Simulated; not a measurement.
**Checking a converged run of LaTiO3**

The cell (20 atoms) is LaTiO3 as an unrelaxed test cell, picked because its SCF is hard.

Method: development build ahead of 0.2.0, DFT, PBE, PAW (an earlier, harder data set), plane waves, scalar-relativistic.

```yaml
crystal:
  lattice:
    - [5.6223328, 0.0, 0.0]
    - [0.0, 5.6043688, 0.0]
    - [0.0, 0.0, 7.898671]
  atoms:
    - { symbol: La, position: [0.00748916, 0.94838986, 0.75428324] }
    - { symbol: La, position: [0.49497651, 0.45702761, 0.24805388] }
    - { symbol: La, position: [0.51247589, 0.55597983, 0.75604463] }
    - { symbol: La, position: [0.99567438, 0.04976321, 0.24832517] }
    - { symbol: O, position: [0.09035305, 0.49511917, 0.25082016] }
    - { symbol: O, position: [0.21858793, 0.20551028, 0.54227982] }
    - { symbol: O, position: [0.21495761, 0.21410835, 0.96245036] }
    - { symbol: O, position: [0.2962226, 0.70714348, 0.54760941] }
    - { symbol: O, position: [0.29896612, 0.71323303, 0.96016968] }
    - { symbol: O, position: [0.42701676, 0.99668502, 0.75466417] }
    - { symbol: O, position: [0.58857621, 0.00832113, 0.25084604] }
    - { symbol: O, position: [0.71791171, 0.2961867, 0.04113298] }
    - { symbol: O, position: [0.70866322, 0.29636529, 0.46143048] }
    - { symbol: O, position: [0.79863223, 0.79993287, 0.04837396] }
    - { symbol: O, position: [0.78688957, 0.79434966, 0.46101322] }
    - { symbol: O, position: [0.91475723, 0.5147331, 0.7500109] }
    - { symbol: Ti, position: [0.99905769, 0.50234239, 0.00632786], spin: 1.0 }
    - { symbol: Ti, position: [0.00360291, 0.49505047, 0.49980401], spin: -1.0 }
    - { symbol: Ti, position: [0.50558082, 0.99488633, 0.00732333], spin: 1.0 }
    - { symbol: Ti, position: [0.5096567, 0.99689606, 0.50533048], spin: -1.0 }
hamiltonian:
  xc: pbe
  pseudopotentials: { kind: paw }
kpoints:
  mp_grid: { grid: [1, 1, 1], shift: [0, 0, 0] }
magnetization:
  spin_polarized: true
scf:
  occupations: { method: fermi_dirac }
```

Settings in force: cutoff 930 eV, smearing width 0.1 eV; default search for lower states.

The run converged after 43 iterations in all: ferrimagnetic, site moments Ti17 0.16, Ti18 -0.48, Ti19 0.39, Ti20 -0.49 μB, total -0.69 μB per cell.

One k-point is far from converged for this cell: the case tests the SCF and predicts nothing for the material.

A semilocal functional without U tends to delocalise d and f electrons, and can give a metal where the real compound is an insulator.

Site moments are taken inside atomic spheres and don't add up to the total.

Task: Would you trust this as the ground state? If a lower solution is known, describe it.

Result: No. A state 5.9 meV/atom (0.118 eV per cell) lower exists in this cell: ferromagnetic, site moments Ti17 -0.56, Ti18 -0.58, Ti19 -0.59, Ti20 -0.55 μB, total -3.85 μB per cell. It was reached from: standard search for lower states [Ti17 1.00, Ti18 -1.00, Ti19 1.00, Ti20 -1.00 μB]. Orders that need a larger cell or non-collinear spins weren't tried. Sign patterns typed on Ti17 Ti18 Ti19 Ti20: +-+-; other orders that fit weren't typed. No run without spin polarisation was made.

Cost: of two timed runs behind this (PBE single point; inputs of 20 atoms), the shorter took 24 s of wall time and the longer 3.2 min, on 4 threads (processor not recorded).
